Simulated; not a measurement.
**MoH3: before and after**

These are results of DFT PBE, scalar-relativistic, plane waves, PAW, not measurements. Settings: cutoff 420 eV, Γ-centred meshes no coarser than 0.19 Å⁻¹ for metals and 0.3 Å⁻¹ for insulators (2π included), Gaussian smearing.

The start was the ReO3 type (Pm-3m, No. 221), relaxed within its symmetry. A cell of 8 atoms (2 times the primitive one) was then disturbed at random, relaxed without symmetry and relaxed once more on a fine mesh. For metals, differences of a few meV/atom aren't resolved.

Before:

Space group Pm-3m (No. 221). a = 3.523 Å, b = 3.523 Å, c = 3.523 Å, α = 90.00°, β = 90.00°, γ = 90.00°
| atom | site | symmetry | x | y | z |
| --- | --- | --- | --- | --- | --- |
| H | 3d | 4/mm.m | 0.5000 | 0.0000 | 0.0000 |
| Mo | 1a | m-3m | 0.0000 | 0.0000 | 0.0000 |

After:

```
H Mo
1.0
    -1.59050    1.59050    5.66119
     1.59050   -1.59050    5.66119
     1.59050    1.59050   -5.66119
H Mo
6 2
Direct
  0.83702 0.83702 0.00000
  0.65325 0.65325 0.00000
  0.34675 0.34675 0.00000
  0.16298 0.16298 0.00000
  0.25000 0.75000 0.50000
  0.00000 0.00000 0.00000
  0.41685 0.91685 0.50000
  0.08315 0.58315 0.50000
```

**Question.** Is this a distortion of the same structure or a reconstruction, and what lowers the energy?

**Answer.** A reconstruction, from Pm-3m (No. 221) to I-4m2 (No. 119). Each Mo has on average 8 Mo contacts in place of 6, shorter on average (3.52 → 3.06 Å).

**Question.** What does it gain?

**Answer.** 664 meV/atom, with the volume going from 10.93 to 7.16 Å³/atom. Against the elements the energy goes from 0.79 to 0.13 eV/atom, so the compound stays hypothetical.

Cost: 4 runs of about 11 core-minutes in all, on Arm Neoverse V1 (shared hosts).